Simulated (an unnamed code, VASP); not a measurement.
# PbO: VASP beside the unnamed code

```xyz
4
Lattice="3.6129 0.0000 0.0000 0.0000 3.5413 0.0000 0.0000 0.0000 30.0000" Properties=species:S:1:pos:R:3 pbc="T T T"
Pb    0.2607    0.8853   16.3842
Pb    2.0672    2.6560   13.6158
O     1.7625    2.6560   15.8391
O    -0.0440    0.8853   14.1609
```

The cell was built by a generator and needn't be a form met in nature.

Alike in both runs: functional PBE; dispersion D3(BJ); k mesh 6 × 6 × 1; occupations gaussian, width 0.1 eV; no spin polarisation.

The unnamed code relaxed the structure, and its values are those at the end. VASP's run is a single point on that final structure, the one shown.

```csv
,VASP,unnamed code
version,VASP 6.6.1,unnamed code
potentials or method,"VASP PAW PBE potentials, release 64 (Pb_d, O)","scalar-relativistic, plane waves, PAW"
plane-wave cutoff (eV),520,420
valence electrons in the cell,40,40
```

The unnamed code gave:

| Item | Value |
| --- | --- |
| gap on the k mesh at the Fermi level (eV) | 2.59 |
| least direct gap on the mesh (eV) | 2.80 |
| rms of the force components (eV/Å) | 0.000 |

Task: Estimate VASP's values.

Result: gap on the k mesh at the Fermi level (eV): 2.59; least direct gap on the mesh (eV): 2.80; rms of the force components (eV/Å): 0.018.

Caveats: spin-orbit coupling is left out, which as a rule narrows the gap of such compounds by several tenths of an eV. As with any semilocal functional, this PBE gap is likely too small.

How long it took:

- unnamed code: 163 s of wall time on 1 thread (processor not recorded), started by `dft run input.yaml --threads 1 --pin off --max-ram 3072MiB --backend cpu --events-out ev --progress --plain --runs-dir out`.

Each time is that of a single run on a shared host, so it is rough. The unnamed code's time covers its whole relaxation, of 13 steps. The unnamed code was a development build. These times show the scale of the cost.
